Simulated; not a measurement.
**ZrAs (zincblende): how the settings move a single-point run**

Aim: see which settings change the result for ZrAs (zincblende), by how much, and at what cost.

Program: an electronic-structure code. Level of theory: reference: DFT r2SCAN, scalar-relativistic, plane waves, PAW. These are calculated values, not measurements.

1 further run of the same task is left out (it didn't finish).

### 1 The starting structure

Symmetry: F-43m, No. 216, cubic system. The conventional cell has a = 6.037 Å, b = 6.037 Å, c = 6.037 Å, α = 90.00°, β = 90.00°, γ = 90.00°. Around Zr (site symmetry -43m) lie 4 As at 2.61 Å. Around As (site symmetry -43m) lie 4 Zr at 2.61 Å.

Structure file:

```cif
data_structure
_symmetry_space_group_name_H-M 'F-43m'
_symmetry_Int_Tables_number 216
_cell_length_a 6.0374
_cell_length_b 6.0374
_cell_length_c 6.0374
_cell_angle_alpha 90.000
_cell_angle_beta 90.000
_cell_angle_gamma 90.000
_cell_volume 220.06
loop_
_atom_site_label
_atom_site_type_symbol
_atom_site_symmetry_multiplicity
_atom_site_Wyckoff_symbol
_atom_site_fract_x
_atom_site_fract_y
_atom_site_fract_z
_atom_site_occupancy
Zr1 Zr 4 a 0.00000 0.00000 0.00000 1
As1 As 4 d 0.25000 0.25000 0.75000 1
```

### 2 Baseline

input.yaml reads:

```yaml
crystal:
  lattice:
    - [0.0, 3.0186837406, 3.0186837406]
    - [3.0186837406, 0.0, 3.0186837406]
    - [3.0186837406, 3.0186837406, 0.0]
  atoms:
    - { symbol: Zr, position: [0.0, 0.0, 0.0] }
    - { symbol: As, position: [0.25, 0.25, 0.25] }
basis:
  ecutwfc: 500
  ecutrho_ratio: 4
kpoints:
  mp_grid: { grid: [10, 10, 10] }
hamiltonian:
  xc: r2scan
scf:
  occupations: { method: gaussian, width: 0.05 }
output:
  forces: true
  stress: true
  eigenvalues: true
```

Started as:

```sh
$ dft run input.yaml --threads 2 --pin off --max-ram 2662MiB --backend cpu --events-out ev --progress --plain --runs-dir out
```

The main lines of its log:

```text
[...]
Basis set: ecut = 500 eV, 1411 PW (Γ), exchange–correlation on 128×128×128 points (64 copies of the dense FFT grid, shifted against one another)
[...]
k-points: 47 of 1000 (time reversal used)
[...]
SCF iter   1: F=—  HF=-9060.886067 eV  |F-HF|=—  |Δ(HF+E_count)|=         —  Δρ=8.79e-3  dr2=8.93e-2  dr2_τ=1.49e-2  ethr=1.77e-3  ⟨swp⟩=5.8  Hψ=3903  notcnv=0
preconditioner: auto → Kerker (q_TF=auto, 2.423 Å⁻¹)  [metal: Δε(μ)=0.025 eV  Ē_g=7.141 eV  σ=0.050 eV  W_gap=0.27  n_scr=14 (ndim 8)  ℏωp=15.0 eV  f_vac=0.010  D(μ)=1.04/eV (n_scr^D=8)]
SCF iter   2: F=—  HF=-9060.893005 eV  |F-HF|=—  |Δ(HF+E_count)|=   6.94e-3  Δρ=4.51e-3  dr2=2.02e-2  dr2_τ=9.70e-4  ethr=3.31e-4  ⟨swp⟩=3.0  Hψ=2047  notcnv=0  defer=20
[...]
SCF iter   7: F=—  HF=-9060.890336 eV  |F-HF|=—  |Δ(HF+E_count)|=   1.31e-6  Δρ=1.46e-5  dr2=2.42e-7  dr2_τ=3.04e-9  ethr=1.11e-8  ⟨swp⟩=2.8  Hψ=1342  notcnv=0  defer=20
SCF iter   8: F=-9060.890336 eV  HF=-9060.890336 eV  |F-HF|=1.02e-8  |Δ(HF+E_count)|=   1.99e-7  Δρ=4.95e-6  dr2=2.44e-8  dr2_τ=3.53e-10  ethr=3.70e-10  ⟨swp⟩=7.2  Hψ=3635  notcnv=0
[...]
SCF converged after 8 iterations
Free energy (F): -9060.890336 eV
[...]
E sigma→0 (E₀):  -9060.889751 eV
[...]
Fermi energy:    9.530083 eV
[...]
  P = ⅓ Tr σ = -0.0008 GPa (-0.008 kbar)
[...]
```

It took 6.5 s on 2 threads of Arm Neoverse V2, shared host; peak memory 0.5 GiB.

### 3 Variant: scf.algorithm direct_min

input.yaml: that of step 2 with these lines changed.

```diff
@@ -17,2 +17,3 @@
   occupations: { method: gaussian, width: 0.05 }
+  algorithm: direct_min
 output:
@@ -20,2 +21 @@
   stress: true
-  eigenvalues: true
```

Started as:

```sh
$ dft run input.yaml --threads 2 --pin off --max-ram 2662MiB --backend cpu --events-out ev --progress --plain --runs-dir out
```

The log of the run, cut to the lines that bear on the results:

```text
Warning: RAYON_NUM_THREADS=2 ignored (pool sized by the plan → 2); use --threads N
[...]
Pseudopotentials: kind: paw
Pseudopotential: Zr, paw, valence charge 12, recommended cutoff 500 eV (meta_gga), Zr.paw
Pseudopotential: As, paw, valence charge 15, recommended cutoff 500 eV (meta_gga), As.paw
Functional definition: r2SCAN
[...]
Crystal: 2 atoms, lattice volume = 55.015 Å³
Basis set: ecut = 500 eV, 1411 PW (Γ), exchange–correlation on 128×128×128 points (64 copies of the dense FFT grid, shifted against one another)
Bands: 18, of which v1, the nominal top of the filled ones, is band 14 counted from 1 (13 counted from 0)
Symmetry: 24 space group operations
Space group: F-43m (ITA 216), of the structure as read, at distance tolerance 3.8e-5 Å
k-points: 47 of 1000 (time reversal used)
[...]
SCF iter   1: F=—  HF=-9060.884732 eV  |F-HF|=—  |Δ(HF+E_count)|=         —  Δρ=8.76e-3  dr2=8.88e-2  dr2_τ=1.49e-2  ethr=1.77e-3  ⟨swp⟩=6.0  Hψ=3324  notcnv=0
[...]
SCF iter   5: F=-9060.890336 eV  HF=-9060.890336 eV  |F-HF|=1.03e-8  |Δ(HF+E_count)|=   5.35e-7  Δρ=3.07e-6  dr2=4.99e-9  dr2_τ=1.74e-9  ethr=1.02e-9  ⟨swp⟩=4.0  Hψ=2335  notcnv=0
[...]
SCF converged after 5 iterations
Stability not checked: this state was not tested for a lower state beside it, because a direct minimisation reached the state, and no test of it is asked (direct_minimisation; see scf.lower_state_search)
Free energy (F): -9060.890336 eV
[...]
E sigma→0 (E₀):  -9060.889751 eV
Entropy (-TS):   -0.001171 eV (-0.586 meV/atom)
Fermi energy:    9.529968 eV
[...]
--- Forces (eV/Å), atoms counted from 1 ---
  atom   1  Zr     0.00000000    -0.00000000    -0.00000000
  atom   2  As    -0.00000000    -0.00000000     0.00000000
[...]
--- Stress (GPa, compression-positive) ---
       -0.001037       0.000000      -0.000000
        0.000000      -0.001037      -0.000000
       -0.000000      -0.000000      -0.001037
  P = ⅓ Tr σ = -0.0010 GPa (-0.010 kbar)
--- Band table (eV; the first three rows and the last of 47) ---
  k-point 0: bands = ["-42.0781", "-26.4311", "-26.4311", "-26.4311", "-26.4096", "-26.4096", "-19.3828", "-19.3828", "-19.3828", "-2.5484", "6.1057", "6.1057", "6.1057", "10.3349", "10.3349", "11.3725", "15.0612", "15.0612"]
[...]
```

Run time: 13 s. Hardware: 2 threads of Arm Neoverse V2, shared host; peak memory 0.51 GiB.

With the changed solver the energy agrees within 0.5 meV/atom. Cost: 5 SCF cycles against 8, 13 s against 6.5 s.

### 4 Variant: hubbard.sites [{species: Zr, l: d, u_eff: 5.0}], hubbard.double_counting fll, lower_state_search off

input.yaml: that of step 2 with these lines changed.

```diff
@@ -15,4 +15,6 @@
   xc: r2scan
+  hubbard: { sites: [{ species: Zr, l: d, u_eff: 5.0 }], double_counting: fll }
 scf:
   occupations: { method: gaussian, width: 0.05 }
+  lower_state_search: "off"
 output:
@@ -20,2 +22 @@
   stress: true
-  eigenvalues: true
```

Started as:

```sh
$ dft run input.yaml --threads 2 --pin off --max-ram 2662MiB --backend cpu --events-out ev --progress --plain --runs-dir out
```

The log of the run, cut to the lines that bear on the results:

```text
Warning: RAYON_NUM_THREADS=2 ignored (pool sized by the plan → 2); use --threads N
Zr: projections on atomic orbitals take those of the free atom [Ar 3d10] 4s2 4p6 4d2 5s2, of charge +0.00 (hamiltonian.pseudopotentials.projection_atoms); the dataset's partial waves leave at most 4.4e-6 of an orbital's norm unspanned inside its sphere
As: projections on atomic orbitals take those of the free atom [Ar] 3d10 4s2 4p3, of charge +0.00 (hamiltonian.pseudopotentials.projection_atoms); the dataset's partial waves leave at most 1.7e-6 of an orbital's norm unspanned inside its sphere
[...]
[... 4 set-up lines as earlier in the session ...]
[...]
Crystal: 2 atoms, lattice volume = 55.015 Å³
[...]
[... 1 set-up line as earlier in the session ...]
k-points: 47 of 1000 (time reversal used)
[...]
SCF iter   1: F=-9055.892380 eV  HF=-9055.732394 eV  |F-HF|=1.60e-1  |Δ(HF+E_count)|=         —  Δρ=3.94e-2  dr2=7.83e-1  dr2_τ=2.38e-2  ethr=2.89e-3  ⟨swp⟩=1.0  Hψ=5196  notcnv=0
[...]
SCF iter   8: F=-9056.308908 eV  HF=-9056.308908 eV  |F-HF|=2.69e-8  |Δ(HF+E_count)|=   1.28e-8  Δρ=6.44e-6  dr2=4.27e-8  dr2_τ=2.10e-9  ethr=3.70e-10  ⟨swp⟩=5.0  Hψ=3045  notcnv=0
[...]
SCF converged after 8 iterations
Free energy (F): -9056.308908 eV
[...]
E sigma→0 (E₀):  -9056.308574 eV
Entropy (-TS):   -0.000667 eV (-0.333 meV/atom)
Fermi energy:    10.268910 eV
[...]
--- Forces (eV/Å), atoms counted from 1 ---
  atom   1  Zr     0.00000000    -0.00000000     0.00000000
  atom   2  As    -0.00000000     0.00000000     0.00000000
[...]
--- Stress (GPa, compression-positive) ---
        4.496418      -0.000000      -0.000000
        0.000000       4.496418       0.000000
       -0.000000      -0.000000       4.496418
  P = ⅓ Tr σ = 4.4964 GPa (44.964 kbar)
Occupation matrices written to <dir>
```

It took 8 s on 2 threads of Arm Neoverse V2, shared host; peak memory 0.55 GiB.

Changing the Hubbard U and search for lower states moves the energy by +2.29 eV/atom, and the pressure goes from 0.0 to 4.5 GPa. The U term adds an energy of its own, so the shift says nothing about which run is better.

### 5 Changed: eigensolver.kind davidson

input.yaml: that of step 2 with these lines changed.

```diff
@@ -17,2 +17,3 @@
   occupations: { method: gaussian, width: 0.05 }
+  eigensolver: { kind: davidson }
 output:
@@ -20,2 +21 @@
   stress: true
-  eigenvalues: true
```

Started as:

```sh
$ dft run input.yaml --threads 2 --pin off --max-ram 2662MiB --backend cpu --events-out ev --progress --plain --runs-dir out
```

The log of the run, cut to the lines that bear on the results:

```text
Warning: RAYON_NUM_THREADS=2 ignored (pool sized by the plan → 2); use --threads N
[...]
[... 4 set-up lines as earlier in the session ...]
[...]
Crystal: 2 atoms, lattice volume = 55.015 Å³
Basis set: ecut = 500 eV, 1411 PW (Γ), exchange–correlation on 128×128×128 points (64 copies of the dense FFT grid, shifted against one another)
Bands: 18, of which v1, the nominal top of the filled ones, is band 14 counted from 1 (13 counted from 0)
[... 2 set-up lines as earlier in the session ...]
k-points: 47 of 1000 (time reversal used)
[...]
SCF iter   1: F=—  HF=-9060.884732 eV  |F-HF|=—  |Δ(HF+E_count)|=         —  Δρ=8.76e-3  dr2=8.88e-2  dr2_τ=1.49e-2  ethr=1.77e-3  ⟨swp⟩=6.0  Hψ=3324  notcnv=0
[...]
SCF iter   8: F=-9060.890336 eV  HF=-9060.890336 eV  |F-HF|=1.30e-8  |Δ(HF+E_count)|=   1.67e-7  Δρ=4.88e-6  dr2=1.65e-8  dr2_τ=1.07e-9  ethr=1.34e-9  ⟨swp⟩=3.4  Hψ=1722  notcnv=0
[...]
SCF converged after 8 iterations
Free energy (F): -9060.890336 eV
[...]
E sigma→0 (E₀):  -9060.889751 eV
Entropy (-TS):   -0.001171 eV (-0.586 meV/atom)
Fermi energy:    9.530061 eV
[...]
--- Forces (eV/Å), atoms counted from 1 ---
  atom   1  Zr     0.00000000    -0.00000000     0.00000000
  atom   2  As    -0.00000000     0.00000000     0.00000000
[...]
--- Stress (GPa, compression-positive) ---
       -0.000954       0.000000      -0.000000
        0.000000      -0.000954       0.000000
       -0.000000       0.000000      -0.000954
  P = ⅓ Tr σ = -0.0010 GPa (-0.010 kbar)
```

It took 7.2 s on 2 threads of Arm Neoverse V2, shared host; peak memory 0.49 GiB.

Energy and cycle count are those of the reference, so the change (solver) left the result and the number of cycles as they were.

### 6 Variant: ecutwfc 600 eV, mixing.algorithm anderson, mixing.beta 0.05, mixing.ndim 8

input.yaml: that of step 2 with these lines changed.

```diff
@@ -9,3 +9,3 @@
 basis:
-  ecutwfc: 500
+  ecutwfc: "600 eV"
   ecutrho_ratio: 4
@@ -17,2 +17,3 @@
   occupations: { method: gaussian, width: 0.05 }
+  mixing: { algorithm: anderson, beta: 0.05, ndim: 8 }
 output:
@@ -20,2 +21,5 @@
   stress: true
-  eigenvalues: true
+  write_density: true
+  write_potential: true
+  elf: true
+  volumetric_format: npy
```

Started as:

```sh
$ dft run input.yaml --threads 2 --pin off --max-ram 2662MiB --backend cpu --events-out ev --progress --plain --runs-dir out
```

The log of the run, cut to the lines that bear on the results:

```text
Warning: RAYON_NUM_THREADS=2 ignored (pool sized by the plan → 2); use --threads N
[...]
[... 4 set-up lines as earlier in the session ...]
[...]
Crystal: 2 atoms, lattice volume = 55.015 Å³
Basis set: ecut = 600 eV, 1837 PW (Γ), exchange–correlation on 144×144×144 points (64 copies of the dense FFT grid, shifted against one another)
Bands: 18, of which v1, the nominal top of the filled ones, is band 14 counted from 1 (13 counted from 0)
[... 2 set-up lines as earlier in the session ...]
k-points: 47 of 1000 (time reversal used)
[...]
SCF converged after 19 iterations
Stability not checked: this state was not tested for a lower state beside it, because the mixer in use, unlike msr1, does not test its closes by its own steps (another_mixer; see scf.mixing.algorithm and scf.lower_state_search)
Free energy (F): -9060.892589 eV
[...]
E sigma→0 (E₀):  -9060.892003 eV
Entropy (-TS):   -0.001172 eV (-0.586 meV/atom)
Fermi energy:    9.529984 eV
[...]
--- Forces (eV/Å), atoms counted from 1 ---
  atom   1  Zr     0.00000000    -0.00000000     0.00000000
  atom   2  As    -0.00000000     0.00000000     0.00000000
[...]
--- Stress (GPa, compression-positive) ---
       -0.001418      -0.000000      -0.000000
        0.000000      -0.001418      -0.000000
       -0.000000      -0.000000      -0.001418
  P = ⅓ Tr σ = -0.0014 GPa (-0.014 kbar)
--- Band table (eV; the first three rows and the last of 47) ---
  k-point 0: bands = ["-42.0781", "-26.4311", "-26.4311", "-26.4311", "-26.4096", "-26.4096", "-19.3829", "-19.3829", "-19.3829", "-2.5482", "6.1058", "6.1058", "6.1058", "10.3348", "10.3348", "11.3725", "15.0614", "15.0614"]
[...]
```

It took 20 s on 2 threads of Arm Neoverse V2, shared host; peak memory 0.58 GiB.

Changing the cutoff and mixing moves the energy by -1.1 meV/atom. More plane waves (600 against 500 eV) lower the energy, so the reference carries about that much basis error.

### 7 Variant: ecutwfc 29.4 Ry

input.yaml: that of step 2 with these lines changed.

```diff
@@ -9,3 +9,3 @@
 basis:
-  ecutwfc: 500
+  ecutwfc: "29.4 Ry"
   ecutrho_ratio: 4
@@ -20,2 +20,5 @@
   stress: true
-  eigenvalues: true
+  write_density: true
+  write_potential: true
+  elf: true
+  volumetric_format: npy
```

Started as:

```sh
$ dft run input.yaml --threads 2 --pin off --max-ram 2662MiB --backend cpu --events-out ev --progress --plain --runs-dir out
```

The log of the run, cut to the lines that bear on the results:

```text
Warning: basis.ecutwfc = 400.00737781602356 eV is below the records' recommended 500 eV, and the density's cutoff is lower with it unless basis.ecutrho_ratio is high enough to keep the records' density cutoff: compare with a run at a higher cutoff
Warning: basis.ecutrho_ratio = 4 (ecutrho = 1600.0295112640943 eV) is below the records' recommended 2000 eV
Warning: RAYON_NUM_THREADS=2 ignored (pool sized by the plan → 2); use --threads N
[...]
[... 4 set-up lines as earlier in the session ...]
[...]
Crystal: 2 atoms, lattice volume = 55.015 Å³
Basis set: ecut = 400.00737781602356 eV, 965 PW (Γ), exchange–correlation on 120×120×120 points (64 copies of the dense FFT grid, shifted against one another)
Bands: 18, of which v1, the nominal top of the filled ones, is band 14 counted from 1 (13 counted from 0)
[... 2 set-up lines as earlier in the session ...]
k-points: 47 of 1000 (time reversal used)
[...]
SCF iter   1: F=—  HF=-9060.879861 eV  |F-HF|=—  |Δ(HF+E_count)|=         —  Δρ=8.68e-3  dr2=8.91e-2  dr2_τ=1.65e-2  ethr=1.77e-3  ⟨swp⟩=5.4  Hψ=3694  notcnv=0
[...]
SCF iter   8: F=-9060.884221 eV  HF=-9060.884221 eV  |F-HF|=9.00e-9  |Δ(HF+E_count)|=   1.85e-7  Δρ=4.79e-6  dr2=2.30e-8  dr2_τ=3.59e-10  ethr=3.70e-10  ⟨swp⟩=10.4  Hψ=5477  notcnv=0
[...]
SCF converged after 8 iterations
Free energy (F): -9060.884221 eV
[...]
E sigma→0 (E₀):  -9060.883636 eV
Entropy (-TS):   -0.001171 eV (-0.586 meV/atom)
Fermi energy:    9.530052 eV
[...]
--- Forces (eV/Å), atoms counted from 1 ---
  atom   1  Zr     0.00000000    -0.00000000    -0.00000000
  atom   2  As    -0.00000000     0.00000000    -0.00000000
[...]
--- Stress (GPa, compression-positive) ---
        0.001520       0.000000      -0.000000
        0.000000       0.001520      -0.000000
       -0.000000      -0.000000       0.001520
  P = ⅓ Tr σ = 0.0015 GPa (0.015 kbar)
--- Band table (eV; the first three rows and the last of 47) ---
  k-point 0: bands = ["-42.0766", "-26.4250", "-26.4250", "-26.4250", "-26.4034", "-26.4034", "-19.3812", "-19.3812", "-19.3812", "-2.5484", "6.1058", "6.1058", "6.1058", "10.3350", "10.3350", "11.3728", "15.0616", "15.0616"]
[...]
```

Wall time 5.4 s (2 threads of Arm Neoverse V2, shared host); peak memory 0.46 GiB.

Changing the cutoff moves the energy by +3.1 meV/atom. The lower cutoff gives the higher energy: the smaller basis describes the state less well. The log warns that the cutoff is under what these potentials recommend, so the shift is basis error.

### 8 Side by side

```csv
run,ending,energy change,pressure (GPa),gap (eV),force (eV/Å),cycles,time
reference,converged,0,0.0,0.00,0.00,8,6.5 s
1: scf.algorithm direct_min,converged,0.0 meV/atom,0.0,0.00,0.00,5,13 s
"2: hubbard.sites [{species: Zr, l: d, u_eff: 5.0}], hubbard.double_counting fll, lower_state_search off",converged,+2.29 eV/atom (U changed: no physical gain or loss),4.5,0.00,0.00,8,8 s
3: eigensolver.kind davidson,converged,0.0 meV/atom,0.0,0.00,0.00,8,7.2 s
"4: ecutwfc 600 eV, mixing.algorithm anderson, mixing.beta 0.05, mixing.ndim 8",converged,-1.1 meV/atom,0.0,0.00,0.00,19,20 s
5: ecutwfc 29.4 Ry,converged,+3.1 meV/atom,0.0,0.00,0.00,8,5.4 s
```

Times don't compare one to one where runs were asked for different outputs or read a saved state (see the inputs); cycles may leave out searches for a lower state.

Residual by cycle in the longest SCF loop of each run; runs are numbered as in the table. The quantity is the density residual dr2, in eV.

```csv
cycle,reference,run 1,run 2,run 3,run 4,run 5
1,0.0893,0.0888,0.783,0.0888,0.0894,0.0891
3,0.00164,5.8e-5,0.0284,0.00106,0.0463,0.00166
4,2.1e-4,2.7e-7,0.00756,2.1e-4,0.00389,2.1e-4
6,3.0e-6,-,8.3e-6,1.7e-6,0.00153,3.0e-6
8,2.4e-8,-,4.3e-8,1.6e-8,1.8e-4,2.3e-8
9,-,-,-,-,5.3e-5,-
11,-,-,-,-,2.4e-5,-
12,-,-,-,-,3.2e-6,-
14,-,-,-,-,1.1e-6,-
16,-,-,-,-,1.3e-7,-
17,-,-,-,-,1.1e-7,-
19,-,-,-,-,2.8e-8,-
```

Of the converged runs whose energies compare with the reference's, «ecutwfc 29.4 Ry» moves the energy most (+3.1 meV/atom). Run 5 ran under the cutoff that the potentials recommend, as the log warns, so basis error is mixed into its values. A changed U is a change of model: its shifts are not errors of convergence.
